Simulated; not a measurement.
# Structure optimisation: nickel, hcp

Theory: DFT, PBEsol, plane waves (420 eV) with PAW, scalar-relativistic. (PAW data from PBE, frozen cores regenerated.)

k-point mesh 14×14×8, Fermi-Dirac smearing 0.05 eV, starting moments 0.80, -0.80 μB. Cell and atoms relax.

Starting structure:

```
Ni
1.0
     2.49176    0.00000    0.00000
    -1.24588    2.15792    0.00000
     0.00000    0.00000    4.06904
Ni
2
Direct
  0.33333 0.66667 0.25000
  0.66667 0.33333 0.75000
```

**Question.** What cell does the relaxation end in?

**Answer.** P6_3/mmc (spin ignored) with a = 2.448 Å, c = 4.014 Å (c/a = 1.640); 10.41 Å³ per atom against 10.94 at the start (-4.8 %).

**Question.** How much energy does the relaxation gain?

**Answer.** 16.9 meV per atom.

**Question.** Which magnetic state does it end in?

**Answer.** ferromagnetic, net 0.63 μB per atom; moments 0.66 ×2 μB.

Time and hardware: the PBEsol relaxation behind this (2 atoms in its input) needed 45 s of wall time on 2 threads (processor not recorded). The program was a development build.
